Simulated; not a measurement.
## Relaxing zirconium (bcc)

These are results of DFT, revPBE, plane waves (420 eV) with PAW, scalar-relativistic, not measurements. (PAW data from PBE, frozen cores regenerated.)

k-point mesh 12×12×12, Fermi-Dirac smearing 0.1 eV, no spin polarisation. Cell and atoms relax.

Starting structure:

```
Zr
1.0
    -1.79878    1.79878    1.79878
     1.79878   -1.79878    1.79878
     1.79878    1.79878   -1.79878
Zr
1
Direct
  0.00000 0.00000 0.00000
```

Problem. The pressure at the start is 0.3 GPa. By how much does the volume change?

Solution. From 23.28 to 23.35 Å³ per atom, 0.3 %. The final cell has a = 3.601 Å.

Problem. How much energy does the relaxation gain?

Solution. 0.1 meV per atom.

Path of the relaxation (the plane waves are chosen anew near the end, which can shift the energy a little):

```tsv
step	E − E(final) (meV/atom)	V (Å³/atom)	P (GPa)	max force (eV/Å)
0	0.06	23.281	0.26	0.000
1	0.05	23.407	-0.20	0.000
2	0.01	23.352	0.00	0.000
3	0.00	23.352	0.00	0.000
```

Cost: the revPBE relaxation behind this took 1.5 s (wall time) on 2 threads of AMD EPYC 9R14 (Zen 4). The host was shared, and the program was a development build.
